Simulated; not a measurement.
Charge transition levels of F started in the widest void in cubic perovskite KMgF3

Supercell of 41 atoms (a = 7.983 Å, b = 7.983 Å, c = 7.983 Å, α = 90.00°, β = 90.00°, γ = 90.00°), the single k point (¼, ¼, ¼) without its symmetry partners, the program with PAW and plane waves, without spin–orbit coupling. Each charge state was relaxed with PBEsol; where several starts ran, each row takes the lowest. The valence top and gap of the host come from its small cell on a dense mesh, with the band extrema sought between the mesh points, lined up by the mean potential. Energies hold the monopole and alignment terms (assumed dielectric constant 7) and put the Fermi level at the host's valence top.

HSE06 (atoms relaxed with HSE06) (host gap 9.54 eV):

```csv
charge,energy less that of q = +1 (eV),moment (μB),nearest atoms to the placed atom or the middle of the vacant sites (Å)
+1,0.000,0 (no spin),"F 1.66, F 1.68, K 2.39, K 2.39, F 2.40, F 2.40"
0,0.634,1.0,"F 1.82, Mg 2.01, F 2.32, K 2.46, K 2.47, Mg 2.49"
−1,3.733,0 (no spin),"Mg 2.06, Mg 2.06, F 2.21, K 2.36, K 2.36, F 2.42"
```

(1) Where do the HSE06 (atoms relaxed with HSE06) transition levels lie? A level (q/q′) is [E(q′) − E(q)]/(q − q′).

Semilocal functionals tend to spread a hole or an electron that a hybrid traps.

Each state relaxed from few starts and may have missed a lower structure; the structure can change with the charge, also beyond the atoms listed.

The ideal cubic host may itself distort around the defect, which enters these energies.

Results:

(1) Among the charges computed, from the valence top: (+1/0) at 0.63 eV; (0/−1) at 3.10 eV.

The interstitial fluorine changes its bonding with charge. In the positive state, two nearly equal F–F contacts of 1.66 and 1.68 Å suggest a trifluoride-like unit, F₃⁻, with three-centre, four-electron bonding to two lattice fluorides. The neutral state, with one F–F distance of 1.82 Å and a moment of 1.0 μB, resembles an H centre: a F₂⁻ molecular ion whose unpaired electron occupies the σ* orbital. Another electron fills that orbital and removes the net bond, leaving a closed-shell fluoride beside two Mg ions; the remaining F contact at 2.21 Å is then a crowded, non-bonding one.

Both levels lie in the lower part of the gap, and their order leaves the neutral centre a stability window between 0.63 and 3.10 eV, so there is no negative-U behaviour among these charges. Above that window the negative state is favoured, making the interstitial a deep acceptor that could compensate donors such as fluorine vacancies. How abundant it would be doesn't follow from these relative energies.

Wall time of the runs: HSE06 single point (4 runs), 4.6 s to 4.8 min each on 7 to 8 threads, plus one NVIDIA GB300 GPU for 2 of the runs; HSE06 relaxation (5 runs, 40 to 41 atoms), 4.1 to 46 s each on one NVIDIA GB200 or GB300 GPU, with 8 threads. They ran on 7 to 8 threads of Arm Neoverse V2 (where recorded), plus one NVIDIA GB200 or GB300 GPU for 7 of the runs. Launch command of the longest: `dft run in.yaml --threads 7 --pin off --max-ram 13300MiB --runs-dir r --events-out ev --progress --plain`. This isn't a like-for-like benchmark. Some machines were shared, so the times are rough. The program was a development build.
